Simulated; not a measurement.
Method: DFT PBE, scalar-relativistic, plane waves, PAW. All cells share a 420 eV cutoff and Γ-centred k meshes spaced at most about 0.3 Å⁻¹ (about 0.25 or finer for metals, 2π included). No spin polarisation.

Each guess is relaxed in cell and atoms at zero pressure, on a coarse mesh first where it starts far from rest and then on a converged one. The steps can't lower the symmetry of the start, but it can rise. Energies are static (0 K, no zero-point motion).

Two unrelaxed guesses for Ge2Sb3O:

A.

```xyz
6
Lattice="4.6499 0.0000 0.0000 -2.3250 4.0270 0.0000 0.0000 0.0000 7.5383" Properties=species:S:1:pos:R:3 pbc="T T T"
Ge    2.3250    1.3423    1.9677
Ge    0.0000    2.6847    5.5706
Sb    0.0000    0.0000    3.7691
Sb    2.3250    1.3423    4.8204
Sb    0.0000    2.6847    2.7179
O     0.0000    0.0000    0.0000
```

B.

```xyz
6
Lattice="5.8919 0.0000 0.0000 -2.9459 5.1025 0.0000 0.0000 0.0000 4.5070" Properties=species:S:1:pos:R:3 pbc="T T T"
Ge    2.9460    1.7008    0.0000
Ge    0.0000    3.4017    0.0000
Sb    2.9459    0.0000    2.2535
Sb    1.4730    2.5513    2.2535
Sb   -1.4730    2.5513    2.2535
O     0.0000    0.0000    0.0000
```

Question: Do they relax into the same structure? If not, which is lower?

Answer: No. A ends lower, by 0.63 eV/atom. A: P-3m1 at 23.5 Å³/atom → P-3m1 at 22.3 Å³/atom; B: P6/mmm at 22.6 Å³/atom → P6/mmm at 25.9 Å³/atom. Counting Ge or Sb atoms around O (for each partner element, those within 1.25 times its shortest distance or 1.15 times the sum of covalent radii, where it is the nearest in units of that sum or under 1.3; the shortest distance is added where it exceeds 1.18 times the sum of covalent radii), the end of A has O 6 from 2.5 Å and the end of B has O 6 from 3.5 Å. The end of A and the end of B both hold Sb–Sb nets. End of A. Conventional cell: a = 3.959 Å, c = 9.855 Å. Around Ge lie 3 O at 2.51 Å, 3 Sb at 2.98 Å and 3 Ge at 3.07 Å; Sb on a site of symmetry -3m is surrounded by 6 Sb at 3.03 Å; O is surrounded by 6 Ge at 2.51 Å; 1 more site not described. End of B. Conventional cell: a = 5.986 Å, c = 5.016 Å. Around Ge lie 6 Sb at 3.05 Å, 3 O at 3.46 Å and 3 Ge at 3.46 Å; Sb is surrounded by 4 Sb at 2.99 Å, 4 Ge at 3.05 Å and 4 O at 3.90 Å; O has 6 Ge at 3.46 Å and 12 Sb at 3.90 Å (long against the sum of covalent radii).

Ends held by symmetry can be saddle points. Neither end is the lowest form computed: that has space group I4/mmm (No. 139) and lies 36 meV/atom below the better end. Even the lowest of the cells shown lies +0.07 eV/atom against the elements. These runs have no spin–orbit coupling, which can matter for Sb. O stands nearly free of neighbours here, and without spin polarisation the energy of such atoms comes out too high. Some types were kept out of the candidates beforehand, so the set may lack a known form.
